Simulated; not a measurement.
Computed with DFT PBE, scalar-relativistic, plane waves, PAW. Settings: cutoff 420 eV, Γ-centred meshes spaced at most about 0.3 Å⁻¹, and about 0.25 Å⁻¹ or finer for metals (2π included), Gaussian smearing. No spin polarisation in the final relaxations.

All energies are static (0 K, no zero-point motion).

Two relaxed structures of KSi₂:

A.

Space group F-43m (No. 216). a = 6.735 Å, b = 6.735 Å, c = 6.735 Å, α = 90.00°, β = 90.00°, γ = 90.00°
```json
{"atom": "K", "site": "4a", "symmetry": "-43m", "x": "0.0000", "y": "0.0000", "z": "0.0000"}
{"atom": "Si", "site": "4c", "symmetry": "-43m", "x": "0.2500", "y": "0.2500", "z": "0.2500"}
{"atom": "Si", "site": "4b", "symmetry": "-43m", "x": "0.5000", "y": "0.0000", "z": "0.0000"}
```

B.

Space group Fd-3m:1 (No. 227). a = 7.877 Å, b = 7.877 Å, c = 7.877 Å, α = 90.00°, β = 90.00°, γ = 90.00°
```json
{"atom": "K", "site": "8b", "symmetry": "-43m", "x": "0.0000", "y": "0.0000", "z": "0.5000"}
{"atom": "Si", "site": "16c", "symmetry": ".-3m", "x": "0.1250", "y": "0.1250", "z": "0.1250"}
```

Question: Which form is favoured at zero pressure, and by what margin per atom?

Answer: B is lower, by 0.39 eV/atom. A has space group F-43m (No. 216), 25.5 Å³/atom and no gap on its mesh; B has the cubic Laves (C15) type, space group Fd-3m (No. 227), 20.4 Å³/atom and no gap. Counting Si atoms around K (those within 1.25 times the shortest such distance or 1.15 times the sum of covalent radii, 1.27 where that leaves under three; a plus sign parts nearer from farther groups), A has K 4+6 and B has K 12. The denser one is the lower, and pressure would at first widen the difference. Even the lower one lies +0.30 eV/atom against the reference forms of the elements (uncorrected), so neither is stable at this level. In A, K has 4 Si at 2.92 Å and 6 Si at 3.37 Å; Si on its first site is surrounded by 4 K at 2.92 Å and 4 Si at 2.92 Å; around Si on its second site lie 4 Si at 2.92 Å and 6 K at 3.37 Å. In B, K has 12 Si at 3.27 Å and 4 K at 3.41 Å; around Si lie 6 Si at 2.78 Å and 6 K at 3.27 Å. Both come from invented guesses. A third cell relaxed alike, in P6/mmm, lies 224 meV/atom below the lower of the two.

A magnetic state wasn't ruled out in cells without spin, among them F-43m. Cells relaxed within their symmetry can be saddle points.

Cost: 3 of the runs behind this (PBE cell relaxation; inputs of 3 to 6 atoms) took 27 to 48 s of wall time each, on one thread of Intel Xeon Platinum 8259CL (Skylake/Cascade Lake). Launch command: `dft run input.yaml --threads 1 --pin off --max-ram 2560MiB --backend cpu --events-out ev --progress --plain --runs-dir out`. The hosts were shared, and the program was a development build.
